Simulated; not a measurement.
CdSiN2 as one 4-atom ordering (R3m) on the zincblende lattice, relaxed with r2SCAN. The symmetry is R3m (No. 160, trigonal); conventional cell a = 3.128 Å, c = 17.175 Å, 12.13 Å³ an atom. Cd has 4 N at 2.15–2.30 Å; Si has 4 N at 1.62–1.92 Å; N has 1 Si at 1.62 Å and 3 Cd at 2.15 Å; N has 3 Si at 1.92 Å and 1 Cd at 2.30 Å.

The axes x, y and z are those of this cell:
```
CELL_PARAMETERS angstrom
1.56391 0.90292 5.72500
-1.56391 0.90292 5.72500
0.00000 -1.80584 5.72500
ATOMIC_POSITIONS crystal
Cd 0.99670 0.99670 0.99670
Si 0.49231 0.49231 0.49231
N 0.39799 0.39799 0.39799
N 0.86299 0.86299 0.86299
```

Unstrained: With HSE06 the gap is 0.630 eV and direct, at Γ. Meshes: HSE06 6×6×6. Strains are changes of length per length, and xy shears are angles. After each strain the atoms were relaxed again with r2SCAN within the symmetry that the strain leaves, so tilts or polar shifts that break it weren't tested; points keep the names that they have in the unstrained zone. Spin-unpolarised throughout. Whether this structure exists isn't addressed.

Task: Estimate what uniaxial -1.0 % along x, other directions held does to the gap.

Result: HSE06: the gap goes from 0.630 to 0.622 eV (-0.008 eV).

Task: Apply xy shear, engineering strain (angle) -1.0 %. How far does the gap move, against the unstrained cell?

Result: HSE06: the gap goes from 0.630 to 0.610 eV (-0.020 eV).

Task: Estimate what isotropic +0.5 % on every length does to the gap.

Result: HSE06: the gap goes from 0.630 to 0.570 eV (-0.060 eV).

Task: For epitaxial +2.0 % in the xy plane, how far does the free direction move, and what happens to the gap?

Result: The normal strain at zero normal stress is -0.92 %, 0.46 of the in-plane strain with the sign turned. HSE06: the gap goes from 0.630 to 0.611 eV (-0.019 eV).

The runs are scalar-relativistic, without spin-orbit coupling.

Time and hardware: 5 timed runs behind this (HSE06 single point; inputs of 4 atoms) took 55 to 95 s of wall time each (median 61 s), on 2 threads (processor not recorded). The program was a development build.
